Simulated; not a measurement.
## What DFT gives for RbLaS₂

```yaml
crystal:
  lattice:
    - [2.15038, 3.72457, 0.00000]
    - [-2.15038, 3.72457, 0.00000]
    - [-2.15038, 1.24152, 7.72981]
  atoms:
    - { symbol: S, position: [0.23450, 0.53100, 0.70350] }
    - { symbol: S, position: [0.76550, 0.46900, 0.29650] }
    - { symbol: La, position: [0.50000, 0.00000, 0.50000] }
    - { symbol: Rb, position: [0.00000, 0.00000, 0.00000] }
```

Single point with r2SCAN, no spin polarisation. Cutoff 500 eV, PAW datasets, 7×7×7 Γ-centred k mesh, fermi-dirac filling (width 0.1 eV).

Question: Metal or insulator? Give the gap.

Answer: The gap is 2.93 eV, indirect (the least direct gap found is 3.14 eV). A semilocal functional usually gives too small a gap.

Question: Which atom feels the largest force, and which way?

Answer: The largest is on S1 (and as large on other atoms): 0.24 eV/Å, components (0.00, 0.00, -0.24). It makes 58° with the line to a nearest neighbour, La3 at 2.94 Å.

Question: What do density and ELF say about some of the short contacts?

Answer: S–La at 2.94 Å: least valence density 0.26 e/Å³ and ELF 0.22 there. S–Rb at 3.38 Å: least valence density 0.08 e/Å³ and ELF 0.04 there, a closed-shell (ionic or weak) contact. These are pseudo-fields; inside the PAW spheres they differ from the all-electron ones.

Question: Give the Bader charges.

Answer: Bader charges in e: Rb +0.81, La +1.94, S -1.37. In the mean La gives up most and S takes most.

Origin: a known structure type with other elements, at an estimated volume, so it need not be a known compound. Caveats: f levels without a U or exact exchange are poorly placed.

Run time: the run behind this (4 atoms in its input) took 28 s of wall time on one thread (processor not recorded). The program was a development build.
